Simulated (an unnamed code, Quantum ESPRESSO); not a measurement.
# Hf (Im-3m): electron–phonon coupling with Quantum ESPRESSO

Aim: mode couplings and λ of Hf (Im-3m) by double-delta sums in Quantum ESPRESSO.

Method: DFT PBE, scalar-relativistic, plane waves, PAW, in the first sound run; inputs show where later runs differ, in the unnamed code and Quantum ESPRESSO 7.5.

This is not the structure that Hf takes at ambient pressure and room temperature (hexagonal, No. 194); it is a model or a phase of other conditions.

## Step 1: Starting point

It takes space group Im-3m (No. 229, cubic). Conventional cell: a = 3.610 Å, b = 3.610 Å, c = 3.610 Å, α = 90.00°, β = 90.00°, γ = 90.00°. Nearest to Hf lie 8 Hf at 3.13 Å.

## Step 2: Relaxing cell and atoms

Lattice constant and positions set the bands and the force constants, so the cell is relaxed first.

The input, input.yaml:

```yaml
crystal:
  lattice:
    - [-1.805, 1.805, 1.805]
    - [1.805, -1.805, 1.805]
    - [1.805, 1.805, -1.805]
  atoms:
    - { symbol: Hf, position: [0.0, 0.0, 0.0] }
kpoints:
  mp_grid: { grid: [12, 12, 12] }
hamiltonian:
  xc: pbe
scf:
  occupations: { method: gaussian, width: 0.1 }
output:
  forces: true
  stress: true
  eigenvalues: true
relax:
  adjacent_minimum: "off"
  f_tol: 0.005
  max_steps: 80
  cell: { stress_tol: 0.05 }
```

The run is started by

```bash
> dft run input.yaml --threads 4 --pin off --max-ram 8192MiB --backend cpu --events-out ev --progress --plain --runs-dir out
```

Numbers of over 12 decimals in the logs are rounded to 6 here.

Log:

```text
[the first part of the log is left out]
  E_local      = -5055.085920  (includes V_loc(G=0)·N_el)
  E_nonlocal   = -1244.432851
  E_hartree    = 2379.586483
  E_xc         = -300.162725
  E_vxc        = -266.295765  (∫ρ·V_xc dr)
  E_paw        = -6927.723690  (= ΣΔE_a)
  E_vpaw       = 1422.125361  (= ΣTr[D̂ρ^β])
  E_aug_tail   = -0.000001  (compensation charges beyond the density's cutoff)
  E_ewald      = -4998.178426
  E_smearing   = -0.008519  (= −TS)
  E_closure    = -0.000000  (closes the sum)
  Σ components = -15721.187469   (vs F -15721.187469, Δ=0.00e0)
--- Forces (eV/Å), atoms counted from 1 ---
  atom   1  Hf     0.00000000    -0.00000000     0.00000000
  max |Σ_I F_I| component: 6.57e-31 eV/Å
--- Stress (GPa, compression-positive) ---
       -0.018479       0.000000      -0.000000
        0.000000      -0.018479      -0.000000
        0.000000      -0.000000      -0.018479
  P = ⅓ Tr σ = -0.0185 GPa (-0.185 kbar)
--- Band table (eV; the first three rows and the last of 72) ---
  k-point 0: bands = ["-41.8474", "-10.1151", "-10.1151", "-10.1151", "8.1890", "8.1890", "8.1890", "8.2632", "8.2632", "8.2632", "8.2935", "12.6316", "21.2040", "21.2040", "21.2040", "24.0010", "24.0010"]
  k-point 1: bands = ["-41.8428", "-10.1749", "-10.1337", "-10.1153", "8.1906", "8.1925", "8.1926", "8.2597", "8.2619", "8.2619", "8.2888", "12.8885", "21.0256", "21.1305", "21.4608", "23.7283", "24.0008"]
  k-point 2: bands = ["-41.8301", "-10.3351", "-10.1843", "-10.1160", "8.1944", "8.2025", "8.2028", "8.2509", "8.2554", "8.2591", "8.2798", "13.6100", "20.5814", "20.7879", "22.2136", "23.4055", "24.0332"]
  k-point 71: bands = ["-41.7252", "-10.7002", "-10.7002", "-10.7002", "8.1718", "8.2216", "8.2216", "8.2216", "8.2716", "8.2716", "8.2716", "17.0787", "17.0787", "26.4922", "26.4922", "26.4922", "26.9398"]
--- Relaxed structure (4 steps of the walk, 4 accepted, 1 SCFs on fresh bases) ---
  F+E_penalty+E_count = -15721.18746948 eV   max|allowed force component| = 0.000e0 eV/Å   (the final SCF, on the basis selected at the relaxed cell)
  cell:  # Å, volume = 22.2520 Å³
    - [-1.771890, 1.771890, 1.771890]
    - [1.771890, -1.771890, 1.771890]
    - [1.771890, 1.771890, -1.771890]
  atoms:
    - { symbol: Hf, position: [0.0, 0.0, 0.0] }
```

Run time: 2.9 s. Hardware: 4 threads of Arm Neoverse V1, shared host; peak memory 0.32 GiB.

Step by step:

```
step  energy less that of the first step (eV)  largest force component (eV/Å)  pressure (GPa)  volume (Å³)
   1                                   0.0000                          0.0000           -4.99        23.52
   2                                  -0.0032                          0.0000            5.58        21.17
   3                                  -0.0209                          0.0000           -0.45        22.35
   4                                  -0.0211                          0.0000           -0.01        22.25
   5                                  -0.0208                          0.0000           -0.02        22.25
```

The log counts 1 steps on a newly chosen plane-wave basis, not all of them marked here; energy and pressure can jump at such steps.

```
conventional cell, symmetrised  before  after  change
                         a (Å)   3.610  3.544  -1.8 %
                         b (Å)   3.610  3.544  -1.8 %
                         c (Å)   3.610  3.544  -1.8 %
              volume (Å³/atom)   23.52  22.25  -5.4 %
```

Final coordinates:

```cif
data_structure
_symmetry_space_group_name_H-M 'P 1'
_symmetry_Int_Tables_number 1
_cell_length_a 3.0690
_cell_length_b 3.0690
_cell_length_c 3.0690
_cell_angle_alpha 109.471
_cell_angle_beta 109.471
_cell_angle_gamma 109.471
_cell_volume 22.25
loop_
_atom_site_label
_atom_site_type_symbol
_atom_site_fract_x
_atom_site_fract_y
_atom_site_fract_z
_atom_site_occupancy
Hf1 Hf 0.00000 0.00000 0.00000 1
```

This step gave:

| Quantity | Value |
| --- | --- |
| pressure | -0.01848 GPa |
| volume per atom | 22.25 Å³ |
| metallic on mesh | yes |
| gap on the k-mesh | 0 eV |

The largest force is now zero by symmetry and the largest stress component 0.018 GPa.

## Step 3: Ground state with pw.x

ph.x needs a tightly converged ground state on the same k mesh; the cell is that of the step before.

This step: DFT PBE, scalar-relativistic, plane waves, GBRV ultrasoft pseudopotentials (Quantum ESPRESSO 7.5).

The input, pw.in:

```
&CONTROL
  calculation = 'scf'
  prefix      = 'x'
  outdir      = './tmp'
  pseudo_dir  = './pseudo'
  tprnfor     = .true.
  tstress     = .true.
/
&SYSTEM
  ibrav       = 0
  nat         = 1
  ntyp        = 1
  ecutwfc     = 45.0
  ecutrho     = 360.0
  occupations = 'smearing'
  smearing    = 'fd'
  degauss     = 0.00734986
  nbnd        = 13
/
&ELECTRONS
  conv_thr    = 1.0d-11
  mixing_beta = 0.5
/
ATOMIC_SPECIES
 Hf    178.4900  Hf.upf
CELL_PARAMETERS angstrom
    -1.771889622    1.771889622    1.771889622
     1.771889622   -1.771889622    1.771889622
     1.771889622    1.771889622   -1.771889622
ATOMIC_POSITIONS crystal
 Hf     0.000000000   0.000000000   0.000000000
K_POINTS automatic
 8 8 8 0 0 0
```

The run is started by

```bash
> OMP_NUM_THREADS=1 mpirun -n 4 pw.x -nk 4 -in pw.in > pw.x.log
```

Log:

```text
Program PWSCF v.7.5

     This program is part of the open-source Quantum ESPRESSO suite
     for quantum simulation of materials; please cite
         "P. Giannozzi et al., J. Phys.:Condens. Matter 21 395502 (2009);
         "P. Giannozzi et al., J. Phys.:Condens. Matter 29 465901 (2017);
         "P. Giannozzi et al., J. Chem. Phys. 152 154105 (2020);
     in publications or presentations arising from this work. More details at

     Message from routine setup:
     using ibrav=0 with symmetry is DISCOURAGED, use correct ibrav instead

     G-vector sticks info
     --------------------
     sticks:   dense  smooth     PW     G-vecs:    dense   smooth      PW
     Sum         917     459    173                17357     6099    1481

     Using Slab Decomposition

     bravais-lattice index     =            0
     lattice parameter (alat)  =       5.7996  a.u.
     unit-cell volume          =     150.1643 (a.u.)^3
     number of atoms/cell      =            1
     number of atomic types    =            1
     number of electrons       =        12.00
     number of Kohn-Sham states=           13
     kinetic-energy cutoff     =      45.0000  Ry
     charge density cutoff     =     360.0000  Ry
     scf convergence threshold =      1.0E-11
     mixing beta               =       0.5000
     number of iterations used =            8  plain     mixing
     Exchange-correlation= SLA  PW   PBE  PBE
                           (   1   4   3   4   0   0   0)

     celldm(1)=   5.799575  celldm(2)=   0.000000  celldm(3)=   0.000000
     celldm(4)=   0.000000  celldm(5)=   0.000000  celldm(6)=   0.000000

     crystal axes: (cart. coord. in units of alat)
               a(1) = (  -0.577350   0.577350   0.577350 )
               a(2) = (   0.577350  -0.577350   0.577350 )
               a(3) = (   0.577350   0.577350  -0.577350 )

     reciprocal axes: (cart. coord. in units 2 pi/alat)
               b(1) = ( -0.000000  0.866025  0.866025 )
               b(2) = (  0.866025 -0.000000  0.866025 )
               b(3) = (  0.866025  0.866025  0.000000 )

     PseudoPot. # 1 for Hf read from file:
     ./pseudo/Hf.upf
     Pseudo is Ultrasoft + core correction, Zval = 12.0
     Using radial grid of  921 points,  8 beta functions with:
                l(1) =   0
                l(2) =   0
                l(3) =   0
                l(4) =   1
                l(5) =   1
                l(6) =   2
                l(7) =   2
                l(8) =   3
     Q(r) pseudized with  6 coefficients,  rinner =    1.200   1.200   1.200
                                                       1.200   1.200   1.200
                                                       1.200

     atomic species   valence    mass     pseudopotential
     Hf               12.00   178.49000     Hf( 1.00)

     48 Sym. Ops., with inversion, found

   Cartesian axes

     site n.     atom                  positions (alat units)
         1        Hf     tau(   1) = (   0.0000000   0.0000000   0.0000000  )

     number of k points=    29  Fermi-Dirac smearing, width (Ry)=  0.0073
                       cart. coord. in units 2pi/alat
        k(    1) = (   0.0000000   0.0000000   0.0000000), wk =   0.0039062
        k(    2) = (   0.1082532   0.1082532   0.0000000), wk =   0.0468750
        k(    3) = (   0.2165064   0.2165064   0.0000000), wk =   0.0468750
        k(    4) = (   0.3247595   0.3247595   0.0000000), wk =   0.0468750
        k(    5) = (  -0.4330127  -0.4330127   0.0000000), wk =   0.0234375
        k(    6) = (   0.2165064   0.1082532   0.1082532), wk =   0.0937500
        k(    7) = (   0.3247595   0.2165064   0.1082532), wk =   0.1875000
        k(    8) = (   0.4330127   0.3247595   0.1082532), wk =   0.1875000
        k(    9) = (   0.4330127   0.2165064   0.2165064), wk =   0.0937500
        k(   10) = (   0.5412659   0.3247595   0.2165064), wk =   0.0937500
        k(   11) = (   0.2165064   0.2165064   0.2165064), wk =   0.0312500
        k(   12) = (   0.3247595   0.3247595   0.2165064), wk =   0.0937500
        k(   13) = (   0.4330127   0.4330127   0.2165064), wk =   0.0468750
        k(   14) = (   0.0000000   0.0000000   0.2165064), wk =   0.0234375
        k(   15) = (   0.4330127   0.3247595   0.3247595), wk =   0.0937500
        k(   16) = (   0.0000000  -0.1082532   0.3247595), wk =   0.0937500
[...]
k(   22) = (   0.4330127   0.4330127   0.4330127), wk =   0.0078125
        k(   23) = (   0.0000000   0.0000000   0.4330127), wk =   0.0234375
        k(   24) = (  -0.0000000  -0.1082532   0.5412659), wk =   0.0937500
        k(   25) = (  -0.8660254  -0.2165064  -0.2165064), wk =   0.0468750
        k(   26) = (  -0.7577722  -0.1082532  -0.2165064), wk =   0.0937500
        k(   27) = (  -0.0000000  -0.0000000   0.6495191), wk =   0.0234375
        k(   28) = (  -0.8660254  -0.1082532  -0.1082532), wk =   0.0468750
        k(   29) = (  -0.8660254  -0.8660254  -0.8660254), wk =   0.0039062

     Dense  grid:    17357 G-vectors     FFT dimensions: (  36,  36,  36)

     Smooth grid:     6099 G-vectors     FFT dimensions: (  25,  25,  25)

     Initial potential from superposition of free atoms

     starting charge      10.0000, renormalised to      12.0000

     negative rho (up, down):  1.295E-01 0.000E+00
     Starting wfcs are   13 randomized atomic wfcs

     Self-consistent Calculation

     iteration #  1     ecut=    45.00 Ry     beta= 0.50
     Davidson diagonalization with overlap
     ethr =  1.00E-02,  avg # of iterations =  3.6

     negative rho (up, down):  1.129E-01 0.000E+00

     total energy              =    -158.80591340 Ry
     estimated scf accuracy    <       2.34108769 Ry

     iteration #  2     ecut=    45.00 Ry     beta= 0.50
     Davidson diagonalization with overlap
     ethr =  1.00E-02,  avg # of iterations =  2.0

     negative rho (up, down):  1.106E-01 0.000E+00

     total energy              =    -158.91659480 Ry
     estimated scf accuracy    <       0.16928318 Ry

     iteration #  3     ecut=    45.00 Ry     beta= 0.50
     Davidson diagonalization with overlap
     ethr =  1.41E-03,  avg # of iterations =  2.0

     negative rho (up, down):  1.123E-01 0.000E+00

     total energy              =    -158.95344261 Ry
     estimated scf accuracy    <       0.00242043 Ry

     iteration #  4     ecut=    45.00 Ry     beta= 0.50
     Davidson diagonalization with overlap
     ethr =  2.02E-05,  avg # of iterations =  2.5

     negative rho (up, down):  1.126E-01 0.000E+00

     total energy              =    -158.95386750 Ry
     estimated scf accuracy    <       0.00038558 Ry

     iteration #  5     ecut=    45.00 Ry     beta= 0.50
     Davidson diagonalization with overlap
     ethr =  3.21E-06,  avg # of iterations =  2.1

     negative rho (up, down):  1.126E-01 0.000E+00

     total energy              =    -158.95391407 Ry
     estimated scf accuracy    <       0.00000553 Ry

     iteration #  6     ecut=    45.00 Ry     beta= 0.50
     Davidson diagonalization with overlap
     ethr =  4.61E-08,  avg # of iterations =  2.1

     negative rho (up, down):  1.126E-01 0.000E+00

     total energy              =    -158.95391361 Ry
     estimated scf accuracy    <       0.00000255 Ry

     iteration #  7     ecut=    45.00 Ry     beta= 0.50
     Davidson diagonalization with overlap
     ethr =  2.12E-08,  avg # of iterations =  1.7

     negative rho (up, down):  1.126E-01 0.000E+00

     total energy              =    -158.95391391 Ry
     estimated scf accuracy    <          6.9E-09 Ry

     iteration #  8     ecut=    45.00 Ry     beta= 0.50
     Davidson diagonalization with overlap
     ethr =  5.76E-11,  avg # of iterations =  2.0

     negative rho (up, down):  1.126E-01 0.000E+00

     total energy              =    -158.95391391 Ry
     estimated scf accuracy    <          2.8E-09 Ry

     iteration #  9     ecut=    45.00 Ry     beta= 0.50
     Davidson diagonalization with overlap
     ethr =  2.35E-11,  avg # of iterations =  1.5

     negative rho (up, down):  1.126E-01 0.000E+00

     total energy              =    -158.95391391 Ry
     estimated scf accuracy    <          4.3E-11 Ry

     iteration # 10     ecut=    45.00 Ry     beta= 0.50
     Davidson diagonalization with overlap
     ethr =  3.58E-13,  avg # of iterations =  2.0

     negative rho (up, down):  1.126E-01 0.000E+00

     End of self-consistent calculation

          k = 0.0000 0.0000 0.0000 (   767 PWs)   bands (ev):

   -46.9831 -15.2480 -15.2480 -15.2480   7.4588  16.0614  16.0614  16.0614
    18.8597  18.8597  27.7004  27.7004  27.7004

          k = 0.1083 0.1083 0.0000 (   752 PWs)   bands (ev):

   -46.9729 -15.3780 -15.2887 -15.2485   8.0256  15.6783  15.8519  16.6307
    18.3756  18.8631  28.1746  28.7342  29.1065

          k = 0.2165 0.2165 0.0000 (   764 PWs)   bands (ev):

   -46.9483 -15.6809 -15.3857 -15.2499   9.4607  14.9002  15.0691  18.2555
    18.3521  19.0094  27.8508  29.0554  31.4170

          k = 0.3248 0.3248 0.0000 (   778 PWs)   bands (ev):

   -46.9236 -15.9688 -15.4808 -15.2516  10.7939  14.2585  14.9339  18.7405
    19.4104  20.6001  25.9043  26.1137  30.9402

          k =-0.4330-0.4330 0.0000 (   758 PWs)   bands (ev):

   -46.9133 -16.0840 -15.5195 -15.2520  11.1259  14.0209  15.5771  18.6934
    19.7051  22.2001  24.7960  24.9460  28.7310

          k = 0.2165 0.1083 0.1083 (   757 PWs)   bands (ev):

   -46.9555 -15.5860 -15.3365 -15.2789   9.0503  15.1820  15.2001  17.8057
    17.9633  19.1795  28.9616  29.0413  30.3628

          k = 0.3248 0.2165 0.1083 (   765 PWs)   bands (ev):

   -46.9308 -15.8470 -15.4545 -15.2922  10.6076  14.3973  14.6503  18.2097
    19.5078  19.8862  26.6078  28.1624  30.8660

          k = 0.4330 0.3248 0.1083 (   768 PWs)   bands (ev):

   -46.9133 -16.0196 -15.5472 -15.2961  11.4867  14.0886  14.9335  18.5478
    19.7367  22.1362  24.4631  26.1063  28.9104

          k = 0.4330 0.2165 0.2165 (   764 PWs)   bands (ev):

   -46.9133 -15.9333 -15.6009 -15.3360  12.0273  13.8267  14.4994  18.4971
    19.5198  22.2372  24.2858  27.7821  28.5639

          k = 0.5413 0.3248 0.2165 (   762 PWs)   bands (ev):

   -46.9061 -15.9305 -15.7070 -15.3467  12.5721  13.9266  14.3562  18.7814
    19.6566  22.4571  24.0368  26.3427  28.9280

          k = 0.2165 0.2165 0.2165 (   754 PWs)   bands (ev):

   -46.9371 -15.8010 -15.3515 -15.3515  10.3783  14.3898  14.3898  18.9573
    18.9573  19.8838  28.5493  28.7745  28.7746

          k = 0.3248 0.3248 0.2165 (   769 PWs)   bands (ev):

   -46.9187 -15.9306 -15.5073 -15.3668  11.8822  13.9312  14.1566  19.1575
    19.5619  22.2013  24.4768  26.9326  28.1865

          k = 0.4330 0.4330 0.2165 (   770 PWs)   bands (ev):

   -46.9111 -15.9617 -15.5936 -15.3731  12.2549  13.7866  14.7972  19.1940
    19.7827  22.5269  23.5654  26.1553  27.7267

          k = 0.0000 0.0000 0.2165 (   755 PWs)   bands (ev):

   -46.9631 -15.4147 -15.3304 -15.3304   8.5712  15.9106  15.9106  16.6247
    17.1139  19.4830  29.5873  29.6842  29.6842

          k = 0.4330 0.3248 0.3248 (   771 PWs)   bands (ev):

   -46.9102 -15.8649 -15.6474 -15.4470  13.0694  13.8206  14.0995  19.5466
    19.7292  21.5665  24.3746  26.3848  27.2917

          k = 0.0000-0.1083 0.3248 (   759 PWs)   bands (ev):

   -46.9394 -15.6724 -15.4298 -15.3485   9.9583  15.0640  15.3860  16.9169
    18.0689  19.7582  27.4232  30.2224  31.8999

          k =-0.0000-0.2165 0.4330 (   763 PWs)   bands (ev):

[...]
k = 0.1083-0.1083 0.4330 (   769 PWs)   bands (ev):

[...]
k =-0.8660-0.3248-0.3248 (   764 PWs)   bands (ev):

[...]
k =-0.7578-0.2165-0.3248 (   769 PWs)   bands (ev):

[...]
k =-0.6495-0.2165-0.2165 (   766 PWs)   bands (ev):

[...]
k = 0.4330 0.4330 0.4330 (   784 PWs)   bands (ev):

   -46.9089 -15.6667 -15.6667 -15.6667  13.8704  13.8704  13.8704  19.8627
    19.8627  20.2304  25.9669  25.9669  25.9669

          k = 0.0000 0.0000 0.4330 (   755 PWs)   bands (ev):

   -46.9178 -15.6963 -15.5346 -15.5346  11.1574  14.4311  16.3169  16.3169
    18.1919  19.5458  27.1895  31.3036  31.3036

          k =-0.0000-0.1083 0.5413 (   764 PWs)   bands (ev):

   -46.8961 -15.8718 -15.6373 -15.5592  12.2699  13.4263  16.3301  16.8301
    19.6010  20.0748  26.6656  28.5794  29.6203

          k =-0.8660-0.2165-0.2165 (   762 PWs)   bands (ev):

   -46.8871 -15.9603 -15.6791 -15.5508  12.5052  13.3261  16.2079  16.5217
    21.4351  21.7611  24.1063  26.5515  30.3052

          k =-0.7578-0.1083-0.2165 (   769 PWs)   bands (ev):

   -46.8817 -15.8932 -15.7772 -15.5867  12.7540  12.8190  15.8739  18.4289
    19.7277  22.4283  24.3018  26.0175  31.0507

          k =-0.0000-0.0000 0.6495 (   771 PWs)   bands (ev):

   -46.8766 -15.8239 -15.7449 -15.7449  12.4192  12.5676  18.1520  18.1520
    19.4647  20.2421  26.2352  26.2352  29.3130

          k =-0.8660-0.1083-0.1083 (   766 PWs)   bands (ev):

   -46.8685 -15.8710 -15.7888 -15.7522  12.2271  12.2922  18.4203  18.6565
    21.4745  21.7380  23.3922  24.3337  29.5848

          k =-0.8660-0.8660-0.8660 (   784 PWs)   bands (ev):

   -46.8608 -15.8336 -15.8336 -15.8336  11.9201  11.9201  21.3606  21.3606
    21.3606  21.7428  21.7428  21.7428  27.4173

     the Fermi energy is    14.5121 ev

!    total energy              =    -158.95391391 Ry
     estimated scf accuracy    <          4.2E-12 Ry
     smearing contrib. (-TS)   =      -0.00446562 Ry
     internal energy E=F+TS    =    -158.94944829 Ry

     The total energy is F=E-TS. E is the sum of the following terms:
     one-electron contribution =     -18.66275854 Ry
     hartree contribution      =      13.69822149 Ry
     xc contribution           =     -75.73085098 Ry
     ewald contribution        =     -78.25406027 Ry

     convergence has been achieved in  10 iterations

     negative rho (up, down):  1.126E-01 0.000E+00

     Forces acting on atoms (cartesian axes, Ry/au):

     atom    1 type  1   force =     0.00000000    0.00000000    0.00000000

     Total force =     0.000000     Total SCF correction =     0.000000

     Computing stress (Cartesian axis) and pressure

     negative rho (up, down):  1.126E-01 0.000E+00
          total   stress  (Ry/bohr**3)                   (kbar)     P=        4.00
   0.00002722   0.00000000   0.00000000            4.00        0.00        0.00
   0.00000000   0.00002722   0.00000000            0.00        4.00        0.00
   0.00000000   0.00000000   0.00002722            0.00        0.00        4.00

     Writing all to output data dir ./tmp/x.save/ :
     XML data file, charge density, pseudopotentials, collected wavefunctions

   JOB DONE.
```

Hardware: 4 MPI ranks.

Numbers from this step:

| Quantity | Value |
| --- | --- |
| pressure | 0.4000 GPa |

With these potentials, mesh and smearing the cell is at 0.40 GPa.

[end of part 1 of 4]

[Logs are printed without paths, hosts, clocks, repeated set-up lines and the standing remarks that a program may print on its own settings, such as how far it seeks lower states.]

[Hosts, paths, dates, database ids (printed as entryN), source tags and the programs' standing remarks are cut or masked in the printed files.]
